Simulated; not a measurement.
Level of theory: DFT PBE, scalar-relativistic, plane waves, PAW. Settings: cutoff 420 eV, Γ-centred meshes spaced at most about 0.3 Å⁻¹, and about 0.25 Å⁻¹ or finer for metals (2π included), Gaussian smearing. No spin polarisation.

Temperature and zero-point effects are left out.

Two relaxed structures of Ta3TiSi8:

A.

```yaml
crystal:
  lattice:
    - [4.19381, -4.34069, 0.00000]
    - [4.19381, 4.34069, 0.00000]
    - [0.00000, 0.00000, 4.79908]
  atoms:
    - { symbol: Ti, position: [0.00000, 0.00000, 0.50000] }
    - { symbol: Ta, position: [0.50000, 0.50000, 0.00000] }
    - { symbol: Ta, position: [0.00000, 0.50000, 0.75231] }
    - { symbol: Ta, position: [0.50000, 0.00000, 0.24769] }
    - { symbol: Si, position: [0.34508, 0.34508, 0.50000] }
    - { symbol: Si, position: [0.84958, 0.84958, 0.00000] }
    - { symbol: Si, position: [0.65492, 0.65492, 0.50000] }
    - { symbol: Si, position: [0.15042, 0.15042, 0.00000] }
    - { symbol: Si, position: [0.84605, 0.34205, 0.25420] }
    - { symbol: Si, position: [0.34205, 0.84605, 0.74581] }
    - { symbol: Si, position: [0.15395, 0.65795, 0.25420] }
    - { symbol: Si, position: [0.65795, 0.15395, 0.74581] }
```

B.

```yaml
crystal:
  lattice:
    - [2.40106, -4.19548, 0.00000]
    - [2.40106, 4.19548, 0.00000]
    - [0.00000, 0.00000, 8.67728]
  atoms:
    - { symbol: Ti, position: [0.00000, 0.00000, 0.50000] }
    - { symbol: Ta, position: [0.50000, 0.50000, 0.00000] }
    - { symbol: Ta, position: [0.00000, 0.50000, 0.24947] }
    - { symbol: Ta, position: [0.50000, 0.00000, 0.75053] }
    - { symbol: Si, position: [0.15331, 0.84669, 0.00000] }
    - { symbol: Si, position: [0.65145, 0.34855, 0.50000] }
    - { symbol: Si, position: [0.84669, 0.15331, 0.00000] }
    - { symbol: Si, position: [0.34855, 0.65145, 0.50000] }
    - { symbol: Si, position: [0.34063, 0.15229, 0.25236] }
    - { symbol: Si, position: [0.84771, 0.65937, 0.74764] }
    - { symbol: Si, position: [0.65937, 0.84771, 0.25236] }
    - { symbol: Si, position: [0.15229, 0.34063, 0.74764] }
```

Question: Which arrangement of the elements on these sites is preferred, and by what margin?

Answer: They are level within the accuracy (under 1 meV/atom apart). The two share one framework of sites and differ in which element sits where. A has space group C222 (No. 21), 14.6 Å³/atom and no gap on its mesh; B has space group C222 (No. 21), 14.6 Å³/atom and no gap. Counting Si atoms around Ta and Ti (those within 1.25 times the shortest such distance or 1.15 times the sum of covalent radii, 1.27 where that leaves under three), A and B both have Ta 10, Ti 10. A and B both hold Si–Si bonds in all directions. In A, around Ti lie 8 Si at 2.58–2.71 Å, 2 Si at 2.89 Å and 4 Ta at 3.25 Å; around Ta on a site of symmetry 222 lie 8 Si at 2.63–2.73 Å, 2 Si at 2.93 Å and 4 Ta at 3.24 Å; around Si on a site of symmetry 2 lie 3 Si at 2.54–2.60 Å, 4 Ta at 2.61–2.73 Å, 1 Ti at 2.89 Å, 2 Si at 2.90 Å and 4 Si at 3.23–3.25 Å; 3 more sites not described. In B, around Ti lie 8 Si at 2.58–2.72 Å, 2 Si at 2.92 Å and 4 Ta at 3.25 Å; around Ta on a site of symmetry 222 lie 8 Si at 2.63–2.72 Å, 2 Si at 2.91 Å and 4 Ta at 3.24 Å; around Si on a site of symmetry 2 lie 3 Si at 2.54–2.57 Å, 4 Ta at 2.60–2.72 Å, 2 Si at 2.90 Å, 1 Ta at 2.91 Å and 4 Si at 3.24–3.28 Å; 3 more sites not described. Both come from invented guesses. Shaken at random and relaxed again, B came back.

For metals, differences of a few meV/atom aren't resolved. Spin–orbit coupling, which can matter for Ta, is left out.
